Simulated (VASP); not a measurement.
VASP 6.6.1 run: SiO$_{2}$

INCAR

```
GGA = PE
PREC = Accurate
ENCUT = 520
LREAL = .FALSE.
LWAVE = .FALSE.
EDIFF = 1E-7
IBRION = -1
SIGMA = 0.02
LCHARG = .FALSE.
NSW = 0
ISMEAR = -1
NBANDS = 15
NELM = 57
ISIF = 2
LASPH = .TRUE.
```

KPOINTS

```
KPOINTS created by Atomic Simulation Environment
0
Gamma
1 1 1
0 0 0
```

POSCAR

```
Si O
 1.0000000000000000
    -0.0180000000000000    2.2475999999999998    2.2343999999999999
     2.2707999999999999   -0.0466000000000000    2.2629999999999999
     2.2621000000000002    2.2675000000000001   -0.0379000000000000
 Si  O
   1   2
Cartesian
  2.2746135400000003  2.1591989200000001  4.3070690000000003
  1.1684266700000001  1.2246049100000000  0.7672544500000000
  3.3937801099999998  3.4758940500000000  3.1695813899999998
```

The recommended PBE PAW datasets give the neutral cell 16 valence electrons.

Command

```
mpirun -np 1 vasp_std
```

OSZICAR

```
N       E                     dE             d eps       ncg     rms          rms(c)
DAV:   1     0.642338058113E+02    0.64234E+02   -0.87049E+03    30   0.952E+02
DAV:   2    -0.117756230025E+02   -0.76009E+02   -0.69753E+02    37   0.218E+02
DAV:   3    -0.138024753147E+02   -0.20269E+01   -0.20241E+01    30   0.345E+01
DAV:   4    -0.138084709597E+02   -0.59956E-02   -0.59955E-02    37   0.239E+00
DAV:   5    -0.138085000324E+02   -0.29073E-04   -0.29073E-04    30   0.160E-01    0.154E+01
DAV:   6    -0.783002897867E+01    0.59785E+01   -0.19779E+01    30   0.312E+01    0.530E+00
DAV:   7    -0.786215300997E+01   -0.32124E-01   -0.32636E-01    30   0.451E+00    0.307E+00
DAV:   8    -0.795540459954E+01   -0.93252E-01   -0.77895E-02    30   0.316E+00    0.393E-01
DAV:   9    -0.795796212087E+01   -0.25575E-02   -0.10942E-02    30   0.788E-01    0.242E-01
DAV:  10    -0.795791745403E+01    0.44667E-04   -0.60463E-04    38   0.262E-01    0.756E-02
DAV:  11    -0.795792243127E+01   -0.49772E-05   -0.12062E-04    30   0.978E-02    0.309E-02
DAV:  12    -0.795792330328E+01   -0.87201E-06   -0.54299E-06    30   0.240E-02    0.394E-03
DAV:  13    -0.795792330641E+01   -0.31253E-08   -0.36933E-07    30   0.646E-03
   1 F= -.79579233E+01 E0= -.79579233E+01  d E =-.953356E-13
```

Standard output (part)

```
POSCAR found type information on POSCAR SiO
 POSCAR found :  2 types and       3 ions
 LDA part: xc-table for (Slater+PW92), standard interpolation
 POSCAR, INCAR and KPOINTS ok, starting setup
 WAVECAR not read
 entering main loop
```

It converged. Results: gap between bands v and c on the k mesh 3.04 eV; least direct gap on the k mesh 3.04 eV; pressure 37.2 GPa; largest force 0.92 eV/Å. Band v is the last that the valence electrons fill when counted band by band, and c is the next.

Task: Find the fault in these files.

Result: One k point for a small cell. On sound settings PBE gives a gap of 1.58 eV on its mesh and a pressure of 12.3 GPa for the intended cell. This run's energy (σ→0) differs from it by 3904 meV an atom.

Run time: the VASP run behind this (3 atoms in its input) took 1.3 s of wall time on one MPI rank of Intel Xeon 6975P-C. The host was shared with other jobs.
